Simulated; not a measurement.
Theory: DFT PBE, scalar-relativistic, plane waves, PAW. Settings: cutoff 420 eV, Γ-centred meshes spaced at most about 0.3 Å⁻¹, and about 0.25 Å⁻¹ or finer for metals (2π included), Gaussian smearing. No spin polarisation in the final relaxations.

These are static total energies at zero pressure. All come from trial cells, and lower structures may exist.

Question: Which of these relaxed structures of Zn2GeN is the lowest in energy?
A.

```cif
data_structure
_symmetry_space_group_name_H-M 'P-3m1'
_symmetry_Int_Tables_number 164
_cell_length_a 3.1617
_cell_length_b 3.1617
_cell_length_c 6.5941
_cell_angle_alpha 90.000
_cell_angle_beta 90.000
_cell_angle_gamma 120.000
_cell_volume 57.08
loop_
_atom_site_label
_atom_site_type_symbol
_atom_site_symmetry_multiplicity
_atom_site_Wyckoff_symbol
_atom_site_fract_x
_atom_site_fract_y
_atom_site_fract_z
_atom_site_occupancy
Zn1 Zn 2 d 0.33333 0.66667 0.16413 1
Ge1 Ge 1 b 0.00000 0.00000 0.50000 1
N1 N 1 a 0.00000 0.00000 0.00000 1
```

B.

```cif
data_structure
_symmetry_space_group_name_H-M 'R-3m:H'
_symmetry_Int_Tables_number 166
_cell_length_a 5.1697
_cell_length_b 5.1697
_cell_length_c 8.4353
_cell_angle_alpha 90.000
_cell_angle_beta 90.000
_cell_angle_gamma 120.000
_cell_volume 195.24
loop_
_atom_site_label
_atom_site_type_symbol
_atom_site_symmetry_multiplicity
_atom_site_Wyckoff_symbol
_atom_site_fract_x
_atom_site_fract_y
_atom_site_fract_z
_atom_site_occupancy
Zn1 Zn 6 c 0.33333 0.66667 0.88551 1
Ge1 Ge 3 b 0.33333 0.66667 0.16667 1
N1 N 3 a 0.00000 0.00000 0.00000 1
```

C.

```cif
data_structure
_symmetry_space_group_name_H-M 'R-3m:H'
_symmetry_Int_Tables_number 166
_cell_length_a 3.1547
_cell_length_b 3.1547
_cell_length_c 19.4628
_cell_angle_alpha 90.000
_cell_angle_beta 90.000
_cell_angle_gamma 120.000
_cell_volume 167.74
loop_
_atom_site_label
_atom_site_type_symbol
_atom_site_symmetry_multiplicity
_atom_site_Wyckoff_symbol
_atom_site_fract_x
_atom_site_fract_y
_atom_site_fract_z
_atom_site_occupancy
Zn1 Zn 6 c 0.33333 0.66667 0.88880 1
Ge1 Ge 3 a 0.00000 0.00000 0.00000 1
N1 N 3 b 0.66667 0.33333 0.83333 1
```

D.

```cif
data_structure
_symmetry_space_group_name_H-M 'P4/mmm'
_symmetry_Int_Tables_number 123
_cell_length_a 2.7981
_cell_length_b 2.7981
_cell_length_c 6.9052
_cell_angle_alpha 90.000
_cell_angle_beta 90.000
_cell_angle_gamma 90.000
_cell_volume 54.06
loop_
_atom_site_label
_atom_site_type_symbol
_atom_site_symmetry_multiplicity
_atom_site_Wyckoff_symbol
_atom_site_fract_x
_atom_site_fract_y
_atom_site_fract_z
_atom_site_occupancy
Zn1 Zn 2 h 0.50000 0.50000 0.32203 1
Ge1 Ge 1 a 0.00000 0.00000 0.00000 1
N1 N 1 b 0.00000 0.00000 0.50000 1
```

Answer: C. It has space group R-3m (No. 166); the next, A, with space group P-3m1 (No. 164), lies 32 meV/atom higher. Counting Ge or N atoms around Zn (for each partner element, those within 1.25 times its shortest distance or 1.15 times the sum of covalent radii, where it is the nearest in units of that sum or under 1.3), the lowest and the next both have Zn 6. Even the lowest lies +0.30 eV/atom against the elements.

In R-3m at 14.0 Å³/atom, P-3m1, P4/mmm, R-3m at 16.3 Å³/atom an odd number of electrons in the primitive cell allows no gap without spin; a larger cell or a magnetic state could open one. Cells relaxed within their symmetry can be saddle points. Some structure types and database cells were kept out of the candidates from the start, so a known form may be missing.

Timing: 4 of the runs behind this (PBE cell relaxation; inputs of 4 atoms) needed 1.8 to 16 min of wall time each, on one thread of Arm Neoverse V1. Launch command: `dft run input.yaml --threads 1 --pin off --max-ram 2560MiB --backend cpu --events-out ev --progress --plain --runs-dir out`. The hosts were shared, so the times are rough. The program was a development build.
